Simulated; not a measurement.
## Relaxing tantalum (dhcp)

Level of theory: DFT, r2SCAN, plane waves (500 eV) with PAW, scalar-relativistic. (PAW data from PBE, frozen cores regenerated.)

k-point mesh 12×12×4, Fermi-Dirac smearing 0.1 eV, no spin polarisation. Cell and atoms relax.

Starting structure:

```yaml
crystal:
  lattice:
    - [2.9451288715, 0.0, 0.0]
    - [-1.4725644358, 2.5505564202, 0.0]
    - [0.0, 0.0, 9.6187908944]
  atoms:
    - { symbol: Ta, position: [0.0, 0.0, 0.0] }
    - { symbol: Ta, position: [0.0, 0.0, 0.5] }
    - { symbol: Ta, position: [0.3333333333, 0.6666666667, 0.25] }
    - { symbol: Ta, position: [0.6666666667, 0.3333333333, 0.75] }
hamiltonian:
  xc: r2scan
  pseudopotentials:
    kind: paw
    paw:
      Ta: "pseudopotentials/Ta.paw"
basis:
  ecutwfc: 500
  fft_grid_basis: typed
kpoints:
  mp_grid: { grid: [12, 12, 4], shift: [0, 0, 0] }
magnetization:
  spin_polarized: false
scf:
  occupations: { method: fermi_dirac, width: 0.1 }
relax:
  max_steps: 60
  f_tol: 0.01
  cell: {}
```

Task: The pressure at the start is 5.9 GPa. By how much does the volume change?

Result: From 18.06 to 18.57 Å³ per atom, 2.8 %. The final cell has a = 2.933 Å, c = 9.972 Å (c/a = 3.400).

Task: How much energy does the relaxation gain?

Result: 17.3 meV per atom.

Cost: the r2SCAN relaxation behind this (4 atoms in its input) took 2.1 min of wall time on one thread of Intel Xeon Platinum 8259CL (Skylake/Cascade Lake). Launch command: `dft run input.yaml --threads 1 --pin off --max-ram 3584MiB --backend cpu --events-out ev --progress --plain --runs-dir out`. The host was shared with other jobs. The program was a development build.
